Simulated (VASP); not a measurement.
Here is a VASP 6.6.1 calculation.

INCAR

```
  PREC = Accurate
  ENCUT = 400
  EDIFF = 1E-6
  ISMEAR = 0
  SIGMA = 0.02
  LREAL = F
  LASPH = T
  NELM = 60
  ALGO = Normal
  ISIF = 2
  LWAVE = F
  LCHARG = T
  LELF = T
  LVHAR = T
  LVACPOTAV = T
```

Contents of KPOINTS:

```
regular mesh
0
Gamma
  8 8 1
```

POSCAR

```
Si9HO
1.0
    3.8400000000      0.0000000000      0.0000000000
   -1.9200000000      3.3255380000      0.0000000000
    0.0000000000      0.0000000000     43.8720000000
Si O H
18 2 2
Direct
    0.0153450000      0.9978890000      0.2043570000
    0.3502840000      0.6666390000      0.2221730000
    0.3458140000      0.6726310000      0.2759810000
    0.6800280000      0.3403170000      0.2940460000
    0.6715120000      0.3360720000      0.3479030000
    0.0041679000      0.0023446000      0.3660290000
    0.0016622000      0.0009629000      0.4197270000
    0.3346320000      0.6673750000      0.4375590000
    0.3338890000      0.6667930000      0.4911020000
    0.6671100000      0.3333000000      0.5088840000
    0.6670690000      0.3327760000      0.5624220000
    0.0004260000      0.9992160000      0.5802500000
    0.0011408000      0.9980900000      0.6339610000
    0.3345990000      0.6643960000      0.6521040000
    0.3373220000      0.6609290000      0.7059480000
    0.6708570000      0.3283720000      0.7240210000
    0.6849300000      0.3361410000      0.7778880000
    0.0187820000      0.0050789000      0.7956980000
    0.9972790000      0.0320620000      0.8339370000
    0.9658260000      0.9669080000      0.1660770000
    0.2037710000      0.0071173000      0.8450750000
    0.2123760000      0.0447310000      0.1548570000
```

Potentials or basis: VASP PAW LDA potentials, release 64 (Si, O, H).

Launch:

```console
$ cat potpaw_LDA.64/Si/POTCAR potpaw_LDA.64/O/POTCAR potpaw_LDA.64/H/POTCAR > POTCAR
$ mpirun -np 1 vasp_std > vasp.out
```

Question: What does it give for the band gap on the k mesh?

Answer: 0.53 eV, indirect (least direct gap 1.26 eV).

Question: What does it give for the largest force?

Answer: 0.749 eV/Å.

Forces in eV/Å, atoms in the order of the input:
```
Si  -0.106 -0.063 -0.302
Si  -0.009 -0.014 -0.046
Si   0.053  0.030  0.015
Si  -0.050 -0.051  0.017
Si   0.014 -0.002 -0.010
Si   0.007  0.008 -0.062
Si   0.004 -0.002 -0.050
Si   0.007  0.006 -0.020
Si   0.003 -0.002 -0.005
Si   0.004  0.002  0.003
Si   0.004 -0.005  0.021
Si   0.004  0.002  0.056
Si   0.004 -0.008  0.063
Si   0.013  0.004  0.000
Si  -0.033  0.038 -0.008
Si   0.040 -0.020  0.001
Si  -0.019  0.017  0.012
Si  -0.101  0.040  0.251
O   -0.023 -0.019 -0.558
O   -0.196 -0.025  0.722
H    0.109 -0.047  0.072
H    0.271  0.109 -0.172
```

 Expect the measured gap to be larger: semilocal functionals such as LDA lack the derivative discontinuity.

Run time: the VASP run behind this took 17 min of wall time on one MPI rank of Intel Xeon 6975P-C (Granite Rapids). The host was shared with other jobs.
